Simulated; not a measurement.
All numbers below come from an electronic-structure code, DFT PBE, scalar-relativistic, plane waves, PAW. All cells share a 420 eV cutoff and Γ-centred k meshes spaced at most about 0.3 Å⁻¹ (about 0.25 or finer for metals, 2π included). No spin polarisation in the final relaxations.

These are static total energies at zero pressure. All come from trial cells, and lower structures may exist.

Question: Which of these relaxed structures of Zr₃SiW is the lowest in energy?
A.

Space group I4mm (No. 107). a = 3.476 Å, b = 3.476 Å, c = 15.839 Å, α = 90.00°, β = 90.00°, γ = 90.00°
```
atom  site  symmetry       x       y       z
  Zr    2a       4mm  0.0000  0.0000  0.3038
  Zr    2a       4mm  0.5000  0.5000  0.0032
  Zr    2a       4mm  0.5000  0.5000  0.1870
  Si    2a       4mm  0.0000  0.0000  0.0957
   W    2a       4mm  0.5000  0.5000  0.4037
```

B.

Space group Pm-3m (No. 221). a = 4.858 Å, b = 4.858 Å, c = 4.858 Å, α = 90.00°, β = 90.00°, γ = 90.00°
```json
{"atom": "Zr", "site": "3c", "symmetry": "4/mm.m", "x": "0.0000", "y": "0.5000", "z": "0.5000"}
{"atom": "Si", "site": "1b", "symmetry": "m-3m", "x": "0.5000", "y": "0.5000", "z": "0.5000"}
{"atom": "W", "site": "1a", "symmetry": "m-3m", "x": "0.0000", "y": "0.0000", "z": "0.0000"}
```

C.

Space group P4/mmm (No. 123). a = 3.736 Å, b = 3.736 Å, c = 7.854 Å, α = 90.00°, β = 90.00°, γ = 90.00°
```csv
atom,site,symmetry,x,y,z
Zr,1c,4/mmm,0.5000,0.5000,0.0000
Zr,2g,4mm,0.0000,0.0000,0.6742
Si,1d,4/mmm,0.5000,0.5000,0.5000
W,1a,4/mmm,0.0000,0.0000,0.0000
```

Answer: A. It has space group I4mm (No. 107); the next, C, with space group P4/mmm (No. 123), lies 0.55 eV/atom higher. Counting W or Zr atoms around Si (for each partner element, those within 1.25 times its shortest distance or 1.15 times the sum of covalent radii, where it is the nearest in units of that sum or under 1.3), the lowest has Si 10 and the next has Si 8.

Spin–orbit coupling, which can matter for W, is left out. A magnetic state wasn't ruled out in cells without spin, among them P4/mmm. Cells relaxed within their symmetry can be saddle points. The I4mm cell of Zr3SiW came from shaking the P4/mmm one. Some types were kept out of the candidates beforehand, so the set may lack a known form.

Timing: 3 of the runs behind this (PBE cell relaxation; inputs of 5 atoms) took 8.6 s to 3.2 min of wall time each, on one thread of Intel Xeon 6975P-C (Granite Rapids). Launch command: `dft run input.yaml --threads 1 --pin off --max-ram 2560MiB --backend cpu --events-out ev --progress --plain --runs-dir out`. The hosts were shared, and the program was a development build.
